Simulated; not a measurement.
All numbers below come from DFT PBE, scalar-relativistic, plane waves, PAW. Settings: cutoff 420 eV, Γ-centred meshes spaced at most about 0.3 Å⁻¹, and about 0.25 Å⁻¹ or finer for metals (2π included), Gaussian smearing. No spin polarisation.

Temperature and zero-point effects are left out.

Compare these two cells of Zr2NbC2, each relaxed at this level.

1.

```
CELL_PARAMETERS angstrom
3.29233 0.00000 0.00000
-1.64616 2.85124 0.00000
0.00000 0.00000 7.84993
ATOMIC_POSITIONS crystal
Zr 0.66667 0.33333 0.68354
Zr 0.33333 0.66667 0.31646
Nb 0.00000 0.00000 0.00000
C 0.66667 0.33333 0.16354
C 0.33333 0.66667 0.83646
```

2.

```
CELL_PARAMETERS angstrom
-2.13112 2.13112 4.28986
2.13112 -2.13112 4.28986
2.13112 2.13112 -4.28986
ATOMIC_POSITIONS crystal
Zr 0.32605 0.32605 0.00000
Zr 0.67395 0.67395 0.00000
Nb 0.00000 0.00000 0.00000
C 0.75000 0.25000 0.50000
C 0.25000 0.75000 0.50000
```

Question: Which form is favoured at zero pressure, and by what margin per atom?

Answer: Cell 1 is lower, by 0.93 eV/atom. Cell 1 has space group P-3m1 (No. 164), 14.7 Å³/atom and no gap on its mesh; cell 2 has space group I4/mmm (No. 139), 15.6 Å³/atom and no gap. Counting C atoms around Nb and Zr (those within 1.25 times the shortest such distance or 1.15 times the sum of covalent radii, 1.27 where that leaves under three; the shortest distance is added where it exceeds 1.18 times the sum of covalent radii), cell 1 has Zr 3, Nb 6 and cell 2 has Zr 4, Nb 8 from 3.0 Å. The denser one is the lower, and pressure would at first widen the difference. Both come from invented guesses. Checks on cell 1: no imaginary mode at Γ (other wave vectors untested).

Cells relaxed within their symmetry can be saddle points.
